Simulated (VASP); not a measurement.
# Ga: phonons at the zone centre

Ga, Cmce (no. 64), 4 atoms in the cell. PBE, zone-centre phonons; PAW potentials Ga_d (PBE set).

Geometry: relaxed with this functional.

## Input

INCAR:
```
PREC = Accurate
ENCUT = 510
EDIFF = 1E-7
ISMEAR = 1
SIGMA = 0.2
LREAL = False
LASPH = True
ALGO = Normal
NELM = 120
LWAVE = False
LCHARG = False
GGA = PE
IBRION = 6
NFREE = 2
POTIM = 0.015
NSW = 1
ISIF = 2
KPAR = 4
```

KPOINTS:
```
Automatic mesh
0
Gamma
  14 14 12
  0 0 0
```

POSCAR:
```
Ga
1.0
    2.2887323725     -3.8741664910      0.0000000000
    2.2887323725      3.8741664910      0.0000000000
    0.0000000000      0.0000000000      4.5914978273
Ga
4
Direct
    0.3436593408      0.6563406592      0.4180722499
    0.1563406592      0.8436593408      0.9180722499
    0.6563406592      0.3436593408      0.5819277501
    0.8436593408      0.1563406592      0.0819277501
```

Commands:
```
cat potpaw_PBE.64/Ga_d/POTCAR > POTCAR
mpirun -np 4 vasp_std > vasp.out
```

## Result

- Highest optical mode (cm⁻¹): 222
- Lowest optical mode (cm⁻¹, negative if imaginary): 59

Optical modes at the zone centre:

| cm⁻¹ |
|---|
| 58.9 |
| 83.6 |
| 90.2 |
| 92.2 |
| 141.5 |
| 169.8 |
| 173.8 |
| 196.6 |
| 222.4 |

Limits: the cell was relaxed beforehand at a higher cutoff and on a dense mesh; whether these settings would do for relaxing it wasn't tried.

VASP 6.6.1 took 872 s on 4 cores (Intel Xeon 6975P-C (Granite Rapids)), a shared host.
